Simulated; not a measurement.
**HgS: the structure under pressure**

Method: DFT PBEsol+D3(BJ), scalar-relativistic, plane waves, PAW.

## Step 1: The starting structure

The structure is cubic, space group F-43m (No. 216). Conventional cell: a = 5.841 Å, b = 5.841 Å, c = 5.841 Å, α = 90.00°, β = 90.00°, γ = 90.00°. Hg (site symmetry -43m) is surrounded by 4 S at 2.53 Å. S (site symmetry -43m) is surrounded by 4 Hg at 2.53 Å.

Structure file:

```
Hg S
1.0
     0.00000    2.92050    2.92050
     2.92050    0.00000    2.92050
     2.92050    2.92050    0.00000
Hg S
1 1
Direct
  0.00000 0.00000 0.00000
  0.25000 0.25000 0.25000
```

## Step 2: Relaxing cell and atoms: HgS, no spin, 5 GPa

input.yaml

```yaml
crystal:
  lattice:
    - [0.0, 2.9205, 2.9205]
    - [2.9205, 0.0, 2.9205]
    - [2.9205, 2.9205, 0.0]
  atoms:
    - { symbol: Hg, position: [0.0, 0.0, 0.0] }
    - { symbol: S, position: [0.25, 0.25, 0.25] }
scf:
  occupations: { method: gaussian, width: 0.03 }
output:
  forces: true
  stress: true
  eigenvalues: true
  write_density: true
  write_potential: true
  elf: true
  volumetric_format: npy
kpoints:
  mp_grid: { grid: [10, 10, 10] }
hamiltonian:
  xc: pbesol
  dispersion: d3bj
relax:
  f_tol: 0.005
  max_steps: 60
  cell: { stress_tol: 0.03, p_target: 5.0 }
```

Command:

```sh
dft run input.yaml --threads 4 --pin off --max-ram 12288MiB --backend cpu --events-out ev --progress --plain --runs-dir out
```

**Question.** How long does this run take on 4 threads of Arm Neoverse V1, shared host, and how much memory does it need?

About 5.5 s, with a peak of 0.39 GiB.
